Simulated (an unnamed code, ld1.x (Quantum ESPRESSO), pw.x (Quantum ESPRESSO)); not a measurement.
pw.x on diamond Ta: one setting changed

Potential: norm-conserving Troullier–Martins (Kleinman–Bylander form), ld1.x (Quantum ESPRESSO) 7.5, PBE; core [Xe] 4f14, reference 5d3 6s1.5 6p0; waves: 6p (bound, empty): rc 2.92 bohr; 5d (bound): rc 1.88 bohr; 6s (bound): rc 2.06 bohr; local part: the s channel; core correction: Bessel-smoothed model core, default radius (core density twice the valence density).

The reference run (k-mesh 8³, cutoffs 55/220 Ry, Fermi–Dirac 0.01 Ry, mixing_beta 0.4, conv_thr 1e-9, no spin) gives 0.54 GPa at 28.487 Å³/atom, where all-electron LAPW gives -0.00 GPa. This run, with its own iteration cap, changes ecutwfc (ecutrho with it) to 5, a wrong or extreme entry chosen on purpose.

```
&control
  calculation='scf', prefix='x', pseudo_dir='./', outdir='./tmp', tstress=.true., disk_io='none'
/
&system
  ibrav=0, nat=2, ntyp=1, ecutwfc=5, ecutrho=20, nbnd=12,
  occupations='smearing', smearing='fd', degauss=0.01
/
&electrons
  conv_thr=1e-09, mixing_beta=0.4, electron_maxstep=70
/
ATOMIC_SPECIES
Ta 1.0 Ta.UPF
CELL_PARAMETERS angstrom
  0.00000000 3.05409287 3.05409287
  3.05409287 0.00000000 3.05409287
  3.05409287 3.05409287 0.00000000
ATOMIC_POSITIONS crystal
Ta 0.0000 0.0000 0.0000
Ta 0.2500 0.2500 0.2500
K_POINTS automatic
8 8 8 0 0 0
```

```bash
pw.x < Ta.scf.in > Ta.scf.out
```

Question: How does the run end?

Answer: It converges in 11 iterations; the free energy moves by +20.21 eV/atom and the pressure by +43.76 GPa. The result is not a property of the crystal.

```
Message from routine setup:
     using ibrav=0 with symmetry is DISCOURAGED, use correct ibrav instead
     lattice parameter (alat)  =       8.1620  a.u.
     unit-cell volume          =     384.4796 (a.u.)^3
     number of electrons       =        10.00
     number of Kohn-Sham states=           12
     kinetic-energy cutoff     =       5.0000  Ry
     charge density cutoff     =      20.0000  Ry
     scf convergence threshold =      1.0E-09
     Exchange-correlation= PBE
     number of k points=    29  Fermi-Dirac smearing, width (Ry)=  0.0100
     negative rho (up, down):  2.346E-04 0.000E+00
     iteration #  1     ecut=     5.00 Ry     beta= 0.40
     negative rho (up, down):  1.098E-04 0.000E+00
     total energy              =     -60.11956120 Ry
     estimated scf accuracy    <       1.85536472 Ry
     iteration #  2     ecut=     5.00 Ry     beta= 0.40
     total energy              =     -59.92068138 Ry
     estimated scf accuracy    <       0.39496568 Ry
     iteration #  3     ecut=     5.00 Ry     beta= 0.40
     total energy              =     -59.97263416 Ry
     estimated scf accuracy    <       0.05230731 Ry
     [... 5 iterations left out ...]
     iteration #  9     ecut=     5.00 Ry     beta= 0.40
     total energy              =     -59.97456462 Ry
     estimated scf accuracy    <       0.00000017 Ry
     iteration # 10     ecut=     5.00 Ry     beta= 0.40
     total energy              =     -59.97456458 Ry
     estimated scf accuracy    <       0.00000012 Ry
     iteration # 11     ecut=     5.00 Ry     beta= 0.40
     the Fermi energy is     9.7281 ev
!    total energy              =     -59.97456460 Ry
     estimated scf accuracy    <          3.6E-10 Ry
     smearing contrib. (-TS)   =      -0.01932059 Ry
     The total energy is F=E-TS. E is the sum of the following terms:
     one-electron contribution =      12.15631529 Ry
     hartree contribution      =       0.55738383 Ry
     xc contribution           =     -49.33492139 Ry
     ewald contribution        =     -23.33402173 Ry
     convergence has been achieved in  11 iterations
          total   stress  (Ry/bohr**3)                   (kbar)     P=      443.00
     Message from routine punch:
     Nothing written, as per user request (disk_io='none')
```

The run took about 0.5 s on one core of a shared host (Neoverse-V1, 32 threads, 247 GiB, load 20).
